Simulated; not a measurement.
**Calculated ¹¹⁹Sn Mössbauer parameters for SiC with Sn replacing Si**

Cell: a supercell of SiC (wurtzite type, P6_3mc) built from an entry of the Crystallography Open Database (COD), with the ions relaxed around the defect (PBE).

```xyz
48
Lattice="6.1520 0.0000 0.0000 -4.6140 7.9917 0.0000 0.0000 0.0000 10.0960" Properties=species:S:1:pos:R:3 pbc="T T T"
Sn   -0.0010    1.7868    0.0453
Si    0.0000    1.7764    5.0811
Si   -1.5511    4.4580    0.0164
Si   -1.5477    4.4449    5.0690
Si   -3.0529    7.0947    0.0165
Si   -3.0728    7.0946    5.0693
Si    3.0754    1.7529    0.0107
Si    3.0761    1.7822    5.0768
Si    1.5537    4.4827    0.0145
Si    1.5484    4.4492    5.0709
Si   -0.0254    7.0707    0.0138
Si   -0.0033    7.0895    5.0716
Si    1.5545    0.8775    2.5990
Si    1.5595    0.8752    7.5609
Si    0.0010    3.5744    2.5986
Si    0.0010    3.5859    7.5596
Si   -1.5389    6.2140    2.5413
Si   -1.5438    6.2074    7.5930
Si    4.5972    0.8755    2.5976
Si    4.5921    0.8710    7.5617
Si    3.0755    3.5502    2.5383
Si    3.0763    3.5509    7.5942
Si    1.5386    6.2180    2.5403
Si    1.5433    6.2196    7.5933
C    -0.0003    1.7780    2.1362
C    -0.0007    1.7780    6.9866
C    -1.5338    4.4347    1.9162
C    -1.5514    4.4430    6.9526
C    -3.0757    7.1102    1.9169
C    -3.0741    7.0933    6.9525
C     3.0760    1.7685    1.9180
C     3.0766    1.7887    6.9491
C     1.5346    4.4389    1.9149
C     1.5526    4.4491    6.9568
C    -0.0007    7.1071    1.9152
C    -0.0022    7.0850    6.9575
C     1.5490    0.8810    4.4783
C     1.6663    0.8046    9.4187
C     0.0013    3.5686    4.4802
C     0.0053    3.7402    9.4197
C    -1.5397    6.2126    4.4331
C    -1.5559    6.1931    9.4873
C     4.6030    0.8776    4.4787
C     4.4845    0.7913    9.4207
C     3.0752    3.5504    4.4311
C     3.0742    3.5394    9.4939
C     1.5395    6.2188    4.4339
C     1.5528    6.2460    9.4899
```

Sites (sets of like atoms) are named by element and the number of their first atom in this list.

The numbers come from a DFT calculation (r2SCAN, plane waves and PAW, scalar-relativistic, 500 eV cutoff, Γ-centred 4×3×2 k-points, Fermi–Dirac smearing 0.01 eV).

Isomer shifts (against SnO₂) follow from the electron density at the nucleus, δ = α(ρ − ρ₀), with α = 0.093 mm s⁻¹ a₀³ and ρ₀ = 183072.84 a₀⁻³ from a line fitted to 8 measured compounds at this level of theory (rms miss 0.14 mm/s). ΔE_Q = ½eQV_zz(1 + η²/3)^½ with Q = -0.132 b for the 23.9 keV state.

Q: Give the isomer shift and quadrupole splitting of each Sn site.

A: 

```
site  atoms                             first shell  ρ − ρ₀ (a₀⁻³)  δ (mm/s)  ΔE_Q (mm/s)     η
  Sn      1  4 C at 2.07–2.09 Å; also 1 C at 3.15 Å           13.0      1.21        -0.19  0.18
```

The shift of Sn is between ionic Sn(IV) and covalent tin.

The defect repeats with the cell of 48 atoms, so it feels its images: sites between two images don't show the values beside a lone defect, and zeros or small values of η there can come from the images' arrangement. Without spin–orbit coupling (the program notes it for Sn) the gradients can shift by some per cent, and by up to a factor of two, as the program warns. With these PAW files V_zz is typically within 2 to 3 % of all-electron values, but misses above 10 % occur on Sn.

The run took 5.8 min of wall time (5.8 min of CPU time) and 2.1 GiB at its peak, on 1 thread of Arm Neoverse V2 (aarch64; 8 cores open to the job, memory cap 3.0 GiB, no GPU), a shared host with a load of 0.3 a core.
